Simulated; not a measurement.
The calculation used DFT PBE, scalar-relativistic, plane waves, PAW. All cells share a 420 eV cutoff and Γ-centred k meshes spaced about 0.3 Å⁻¹ or finer (0.25 for metals, 2π included). No spin polarisation.

All energies are static (0 K, no zero-point motion).

Compare these two cells of CdGa₂O₂, each relaxed at this level.

A.

```
Cd Ga O
1.0
     3.28887    0.00000    0.00000
     0.00064    4.07075    0.00000
     0.47198    1.87024    6.83748
Cd Ga O
1 2 2
Direct
  0.00000 0.00000 0.00000
  0.76681 0.80701 0.37352
  0.23319 0.19299 0.62648
  0.75246 0.26561 0.46688
  0.24754 0.73439 0.53312
```

B.

```
Cd Ga O
1.0
     3.10042    0.00000    0.00000
    -1.55021    2.68504    0.00000
     0.00000    0.00000   20.85341
Cd Ga O
2 4 4
Direct
  0.00000 0.00000 0.00000
  0.00000 0.00000 0.50000
  0.33333 0.66667 0.11743
  0.66667 0.33333 0.61743
  0.33333 0.66667 0.38256
  0.66667 0.33333 0.88257
  0.66667 0.33333 0.15357
  0.33333 0.66667 0.65357
  0.66667 0.33333 0.34643
  0.33333 0.66667 0.84643
```

**Question.** Which form is favoured at zero pressure, and by what margin per atom?

**Answer.** A is lower, by 62 meV/atom. A has space group P-1 (No. 2), 18.3 Å³/atom and a gap of 0.22 eV on its mesh; B has space group P6_3/mmc (No. 194), 17.4 Å³/atom and no gap. Counting O atoms around Cd and Ga (those within 1.25 times the shortest such distance or 1.15 times the sum of covalent radii; a plus sign parts nearer from farther groups; the shortest distance is added where it exceeds 1.18 times the sum of covalent radii), A has Cd 6+6 from 3.8 Å, Ga 4 and B has Cd 6 from 3.7 Å, Ga 3. In A, Cd is surrounded by 2 Ga at 2.62 Å; Ga is surrounded by 2 O at 1.96–1.98 Å, 2 O at 2.13–2.14 Å and 1 Cd at 2.62 Å; around O lie 2 Ga at 1.96–1.98 Å and 2 Ga at 2.13–2.14 Å. In B, Cd is surrounded by 6 Ga at 3.03 Å and 6 Cd at 3.10 Å; around Ga lie 3 O at 1.94 Å and 3 Cd at 3.03 Å; O has 3 Ga at 1.94 Å. Both come from trial cells of a structure search.

No dispersion correction is applied, so the spacing and binding between layers, chains or molecules are poorly described (P6_3/mmc), and this can change margins and order among such cells. Kohn–Sham gaps at this level usually fall short of measured ones. Trial moments fell under 0.15 μB along the way in P6_3/mmc; another start might hold them. Small gaps are read on the mesh alone, and bands can cross between its points. With atoms moved at random, A came back. B had no clear such test and can be a saddle point.

Wall time of the runs, where recorded: PBE single point (2 runs, 10 atoms), 16 s each on one thread; PBE cell relaxation (2 runs, 5 to 10 atoms), 5.1 to 13 min each on one thread; PBE phonon run, 26 min on 3 threads. They ran on Arm Neoverse V2. Launch command of the longest: `dft run input.yaml --threads 3 --pin off --max-ram 7680MiB --backend cpu --events-out ev --progress --plain --runs-dir out`. This isn't a like-for-like benchmark. The hosts were shared, so the times are rough. The program was a development build.
